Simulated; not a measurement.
**Gaps and volumes of ordered Ga(P,As) (wurtzite)**

Small ordered supercells, each relaxed with r2SCAN; x is the share of As. They stand for particular orderings, not for the random alloy. No magnetic order and no zero-point or thermal terms; whether a cell exists isn't addressed.

- Ga4AsP3 (Pm, 8 atoms): space group Pm (No. 6), monoclinic; a = 6.397 Å, b = 3.881 Å, c = 6.717 Å, β = 90.0° in the conventional setting, 20.85 Å³ an atom. P has 4 Ga at 2.37–2.38 Å; P has 4 Ga at 2.36–2.37 Å; P has 4 Ga at 2.35–2.38 Å; As has 4 Ga at 2.42–2.45 Å; Ga has 3 P at 2.36–2.37 Å and 1 As at 2.43 Å; Ga has 2 P at 2.35–2.36 Å and 2 As at 2.42 Å; Ga has 4 P at 2.37–2.38 Å; Ga has 3 P at 2.37 Å and 1 As at 2.45 Å.
- Ga2AsP (P3m1, 4 atoms): it is trigonal, P3m1 (No. 156); a = 3.918 Å, c = 6.459 Å in the conventional setting, 21.47 Å³ an atom. P has 4 Ga at 2.37–2.39 Å; As has 4 Ga at 2.42–2.46 Å; Ga has 1 P at 2.37 Å and 3 As at 2.42 Å; Ga has 3 P at 2.39 Å and 1 As at 2.46 Å.
- Ga2AsP (Pmc2_1, 8 atoms): space group Pmc2_1 (No. 26), orthorhombic; a = 3.918 Å, b = 6.782 Å, c = 6.457 Å in the conventional setting, 21.45 Å³ an atom. P is surrounded by 4 Ga at 2.36–2.37 Å; As is surrounded by 4 Ga at 2.44–2.45 Å; Ga is surrounded by 2 P at 2.36–2.37 Å and 2 As at 2.44 Å; Ga is surrounded by 2 P at 2.37 Å and 2 As at 2.45 Å.
- Ga4As3P (P3m1, 8 atoms): space group P3m1 (No. 156), trigonal; conventional cell a = 3.957 Å, c = 13.042 Å, 22.10 Å³ an atom. Around P lie 4 Ga at 2.37–2.41 Å; around As lie 4 Ga at 2.44–2.46 Å; around Ga lie 1 P at 2.37 Å and 3 As at 2.44 Å; around Ga lie 4 As at 2.44–2.46 Å; around Ga lie 3 P at 2.41 Å and 1 As at 2.46 Å.

d is direct, i indirect.
```csv
cell,x,volume (Å³/atom),"gap, PBE (eV)","gap, r2SCAN (eV)","gap, PBE+SOC (eV)"
"Ga4AsP3 (Pm, 8 atoms)",0.250,20.85,1.12 d (Γ),1.49 d (Γ),1.08 d (Γ)
"Ga2AsP (P3m1, 4 atoms)",0.500,21.47,0.89 d (Γ),1.28 d (Γ),0.81 d (Γ)
"Ga2AsP (Pmc2_1, 8 atoms)",0.500,21.45,0.99 d (Γ),1.36 d (Γ),0.93 d (Γ)
"Ga4As3P (P3m1, 8 atoms)",0.750,22.10,0.70 d (Γ),1.10 d (Γ),0.59 d (Γ)
```

Only the levels marked +SOC include spin-orbit coupling.

Time and hardware: 20 timed runs behind this (inputs of 4 to 8 atoms) took 11 s to 1.8 min of wall time each (median 40 s), on 2 to 4 threads of various AMD EPYC, Arm Neoverse and Intel Xeon processors, plus one NVIDIA H100 GPU for one of the runs. Of these: r2SCAN single point (4 runs), 14 to 41 s each on 2 to 4 threads; PBE band structure (4 runs), 12 to 33 s each on 2 to 4 threads; r2SCAN relaxation (4 runs), 34 to 93 s each on 2 to 4 threads; PBE relaxation (4 runs), 40 to 96 s each on 2 to 4 threads. The times give a sense of scale, and aren't a controlled comparison. The hosts were shared, and the program was a development build.
